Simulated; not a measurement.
Relaxed sheet of BiP (a trial structure of the honeycomb type), cell area A = 12.760 Å²:

```
CELL_PARAMETERS angstrom
3.83846 0.00000 0.00000
-1.91923 3.32421 0.00000
0.00000 0.00000 28.00000
ATOMIC_POSITIONS crystal
P 0.33333 0.66667 0.52656
Bi 0.66667 0.33333 0.47344
```

Computed with an electronic-structure code, DFT PBE+D3(BJ), scalar-relativistic, plane waves, PAW. Plane waves to 420 eV, a k mesh through Γ of 9×9×1 on the computed 2-atom cell and Gaussian smearing (0.02 eV); no spin polarisation. No periodic images along c.

Under strain along x with y held, atoms relaxed, stress positive in compression; ΔE is the free energy at this smearing, of which the stress is the derivative:

```
strain (%)  σxx (N/m)  σyy (N/m)  ΔE (meV/cell) thickness (Å)
        -2      0.887      0.184           6.91          1.501
        +2     -0.771     -0.170           6.34          1.473
```

Task: Which in-plane elastic constants follow from the stresses?

Result: Central differences over Δε = 0.04 give C11 = 41.4 N/m from the stress along the strain and C12 = 8.8 N/m from the stress across it. The sheet is hexagonal, so C22 = C11: Poisson's ratio is C12/C11 = 0.21, Young's modulus (C11² − C12²)/C11 = 40 N/m and the shear modulus (C11 − C12)/2 = 16.3 N/m.

Task: Do the energies agree?

Result: The second difference [ΔE(−ε) + ΔE(+ε)]/(A·ε²) = (6.91 + 6.34) meV/(12.760 Å² × 0.0004) × 16.02 N/m per eV/Å² = 41.6 N/m should equal C11 = 41.4 N/m; they differ by 0.3 %, so the two routes agree. The stress in compression and in tension differ in size because of the third-order constants.

Task: The unstrained thickness between the outer atoms is 1.488 Å. How does it respond?

Result: d ln t/dε = (1.473 − 1.501)/(1.488 × 0.04) = -0.47: the sheet thins as it is stretched, as its bonds turn towards the plane.

Task: The gap on the k mesh is 1.263 eV at −2 %, 1.482 eV unstrained and 1.386 eV at +2 %. What is its slope?

Result: On the stretched side -48 meV a percent, on the compressed side 110 meV a percent. The slopes differ in sign or size, which suggests that different band extrema set the gap on the two sides.

Wall times with 2 atoms in the input, where recorded: PBE+D3(BJ) cell relaxation, 60 s; PBE+D3(BJ) relaxation (3 runs), 52 to 68 s each. They ran on one thread (processor not recorded). The times give a sense of scale, and aren't a controlled comparison. The program was a development build.
